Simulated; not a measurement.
All numbers below come from DFT PBE, scalar-relativistic, plane waves, PAW. Cutoff 420 eV, Γ-centred meshes of about 0.25 Å⁻¹ or finer for metals and 0.3 Å⁻¹ for insulators (2π included), Gaussian smearing. No spin polarisation.

All energies are static (0 K, no zero-point motion).

Two forms of MgIr₄C₃ were relaxed alike.

1.

```
Mg Ir C
1.0
     5.51390    0.00000    0.00000
     0.00000    5.51390    0.00000
     0.00000    0.00000    4.22204
Mg Ir C
1 4 3
Cartesian
  2.7570 2.7570 3.2016
  1.3469 1.3469 1.2091
  4.1670 4.1670 1.2091
  4.1670 1.3469 1.2091
  1.3469 4.1670 1.2091
  0.0000 0.0000 1.8633
  2.7570 0.0000 0.7466
  0.0000 2.7570 0.7466
```

2.

```
Mg Ir C
1.0
     3.02680    0.00000    0.00000
    -1.51340    2.62128    0.00000
     0.00000    0.00000   12.53176
Mg Ir C
1 4 3
Direct
  0.66667 0.33333 0.00000
  0.00000 0.00000 0.18447
  0.00000 0.00000 0.60174
  0.00000 0.00000 0.39826
  0.00000 0.00000 0.81553
  0.66667 0.33333 0.50000
  0.33333 0.66667 0.26361
  0.33333 0.66667 0.73638
```

Question: Which would you expect to be lower, and how large is the difference?

Answer: Cell 1 is lower, by 41 meV/atom. Cell 1 has space group P4mm (No. 99), 16.0 Å³/atom and no gap on its mesh; cell 2 has space group P-6m2 (No. 187), 12.4 Å³/atom and no gap. Counting C atoms around Ir and Mg (those within 1.25 times the shortest such distance or 1.15 times the sum of covalent radii, 1.27 where that leaves under three; a plus sign parts nearer from farther groups; the shortest distance is added where it exceeds 1.18 times the sum of covalent radii; a slash parts the counts of unlike sites), cell 1 has Mg 4+4 from 3.3 Å, Ir 3 and cell 2 has Mg 6 from 3.7 Å, Ir 3/3+3. The lower one is the more open, so pressure narrows the difference. Even the lower one lies +0.56 eV/atom against the reference forms of the elements (uncorrected), so neither is stable at this level. In cell 1, around Mg lie 4 Ir at 2.82 Å, 4 Ir at 2.99 Å and 4 C at 3.27 Å; Ir has 3 C at 2.00–2.01 Å, 4 Ir at 2.69–2.82 Å, 1 Mg at 2.82 Å and 1 Mg at 2.99 Å; C on a site of symmetry 4mm has 4 Ir at 2.01 Å; 1 more site not described. In cell 2, around Mg lie 6 Ir at 2.90 Å and 6 Mg at 3.03 Å; around Ir on its first site lie 3 C at 2.01 Å, 1 Ir at 2.68 Å and 3 Mg at 2.90 Å; C on a site of symmetry -6m2 has 6 Ir at 2.16 Å; 2 more sites not described. Both come from trial cells of a structure search.

Spin–orbit coupling, which can matter for Ir, is left out. Trial moments fell under 0.15 μB along the way in P4mm and P-6m2; another start might hold them. With atoms moved at random, cell 1 came back. Cell 2 had no clear such test and can be a saddle point.

Wall-clock times, where recorded: PBE single point (2 runs, 8 atoms), 16 to 38 s each on one thread; PBE cell relaxation (2 runs, 8 atoms), 1.9 to 2.7 min each on one thread; PBE phonon run, 5.4 min on 3 threads. They ran on Intel Xeon Platinum 8488C (Sapphire Rapids). Launch command of the longest: `dft run input.yaml --threads 3 --pin off --max-ram 7680MiB --backend cpu --events-out ev --progress --plain --runs-dir out`. This isn't a like-for-like benchmark. The hosts were shared, and the program was a development build.
